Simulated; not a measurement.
These are results of DFT PBE, scalar-relativistic, plane waves, PAW, and for the lanthanide a 4f-in-core norm-conserving potential, in the program, not measurements. Settings: cutoff 660 eV, Γ-centred meshes spaced at most about 0.3 Å⁻¹, and about 0.25 Å⁻¹ or finer for metals (2π included), Gaussian smearing. No spin polarisation.

Temperature and zero-point effects are left out.

Question: Order these relaxed structures of Pr2SbSe2 by energy, lowest first, with the energy over the lowest of them.
A.

```
CELL_PARAMETERS angstrom
5.53253 0.00000 0.00000
0.00000 5.53253 0.00000
0.00000 0.00000 5.95639
ATOMIC_POSITIONS crystal
Pr 0.50000 0.50000 0.00000
Pr 0.00000 0.00000 0.50000
Sb 0.50000 0.50000 0.50000
Se 0.00000 0.50000 0.00000
Se 0.50000 0.00000 0.00000
```

B.

```
CELL_PARAMETERS angstrom
3.77349 0.00000 0.00000
0.00000 3.77349 0.00000
0.00000 0.00000 12.38675
ATOMIC_POSITIONS crystal
Pr 0.50000 0.50000 0.80049
Pr 0.50000 0.50000 0.19951
Sb 0.00000 0.00000 0.00000
Se 0.00000 0.00000 0.30414
Se 0.00000 0.00000 0.69586
```

C.

```
CELL_PARAMETERS angstrom
4.81337 0.00000 0.00000
-2.40669 4.16850 0.00000
0.00000 0.00000 7.91591
ATOMIC_POSITIONS crystal
Pr 0.33333 0.66667 0.24610
Pr 0.66667 0.33333 0.75390
Sb 0.00000 0.00000 0.00000
Se 0.66667 0.33333 0.36308
Se 0.33333 0.66667 0.63692
```

Answer: C (0 meV/atom), B (65 meV/atom), A (735 meV/atom). Forms: C P-3m1; B P4/mmm; A P4/mmm. Counting Sb or Se atoms around Pr (for each partner element, those within 1.25 times its shortest distance or 1.15 times the sum of covalent radii, where it is the nearest in units of that sum or under 1.3; a plus sign parts groups by distance over the sum of covalent radii; a slash parts the counts of unlike sites): C has Pr 7; B has Pr 4+4; A has Pr 6/12. All come from invented guesses.

No dispersion correction is applied, so the spacing and binding between layers, chains or molecules are poorly described (P4/mmm at 35.3 Å³/atom), and this can change margins and order among such cells. Spin–orbit coupling, which can matter for Sb, is left out. In P-3m1, P4/mmm at 35.3 Å³/atom, P4/mmm at 36.5 Å³/atom an odd number of valence electrons (the lanthanide is held trivalent, its 4f shell in the core) allows no gap without spin; another valence of the lanthanide, a larger cell or a magnetic state could open one. Cells relaxed within their symmetry can be saddle points. Some types were kept out of the candidates beforehand, so the set may lack a known form.

The lanthanide is trivalent by construction, without f bands, f moments or other valences.
